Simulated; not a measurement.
# 5 guesses for PtSeS3 and where they end

Theory: DFT PBE, scalar-relativistic, plane waves, PAW. All cells share a 420 eV cutoff and Γ-centred k meshes spaced at most about 0.3 Å⁻¹ (about 0.25 or finer for metals, 2π included). No spin polarisation in the final relaxations.

Each guess was relaxed in cell and atoms at zero pressure, within the symmetry of its start. These are static total energies at zero pressure. Coordination counts S or Se atoms around Pt (for each partner element, those within 1.25 times its shortest distance or 1.15 times the sum of covalent radii, where it is the nearest in units of that sum or under 1.3).

| guess | made from | start group | V start (Å³/atom) | end group | V end (Å³/atom) | coordination at the end | gap on mesh (eV) | E over the lowest end (meV/atom) |
| --- | --- | --- | --- | --- | --- | --- | --- | --- |
| 1 | PrBPt3 type | P4mm | 22.3 | ? | ? | ? | ? | ? |
| 2 | SrNiO3 type | Cmmm | 20.2 | Cmmm | 24.1 | Pt 2 | 0 | 333 |
| 3 | CsPbCl3 type | R32 | 24.9 | R32 | 20.6 | Pt 6 | 0 | 86 |
| 4 | SrHfO3 type | P4mm | 21.2 | P4mm | 21.9 | Pt 6 | 0 | 0 |
| 5 | LuBRh3 type | Pm-3m | 22.7 | Pm-3m (cubic perovskite) | 20.6 | Pt 6 | 0 | 444 |

Guess 1 as it starts:

```xyz
5
Lattice="4.4525 0.0000 0.0000 0.0000 4.4525 0.0000 0.0000 0.0000 5.6285" Properties=species:S:1:pos:R:3 pbc="T T T"
Pt    2.2262    2.2262    3.8680
Se    0.0000    0.0000    5.5379
S     0.0000    2.2262    2.8181
S     2.2262    2.2262    0.5636
S     2.2262    0.0000    2.8181
```

**Question.** Fill in the missing row: what does this guess relax into, and where does it rank?

**Answer.** It ends in space group P4mm (No. 99), with a = 3.889 Å, c = 7.888 Å, 23.9 Å³/atom and no gap. It lies 141 meV/atom over the lowest end, above guess 3 and below guess 2. Counting S or Se atoms around Pt, this end has Pt 5 and the lowest (guess 4) has Pt 6.

```
CELL_PARAMETERS angstrom
3.88946 0.00000 0.00000
0.00000 3.88946 0.00000
0.00000 0.00000 7.88833
ATOMIC_POSITIONS crystal
Pt 0.50000 0.50000 0.69246
Se 0.00000 0.00000 0.02296
S 0.00000 0.50000 0.53116
S 0.50000 0.50000 0.99486
S 0.50000 0.00000 0.53116
```

Formation energies are uncorrected and refer to the elements' standard structures at the same level.

**Question.** Is the lowest end bound against the elements?

**Answer.** No: its formation energy is +0.27 eV/atom. The separate elements lie lower, so it is unstable against them.

No dispersion correction is applied, so the spacing and binding between layers, chains or molecules are poorly described (P4mm at 23.9 Å³/atom, Cmmm), and this can change margins and order among such cells. These runs have no spin–orbit coupling, which can matter for Pt. The reference forms of S and Se are held partly by dispersion forces, which this level lacks. Cells relaxed within their symmetry can be saddle points. A lower structure may well exist outside this small set. Some structure types and database cells were kept out of the candidates from the start, so a known form may be missing.

Timing: 5 of the runs behind this (PBE cell relaxation; inputs of 5 atoms) took 20 s to 4.6 min of wall time each (median 3.3 min), on one thread of Arm Neoverse V1. Launch command: `dft run input.yaml --threads 1 --pin off --max-ram 2560MiB --backend cpu --events-out ev --progress --plain --runs-dir out`. The hosts were shared, and the program was a development build.
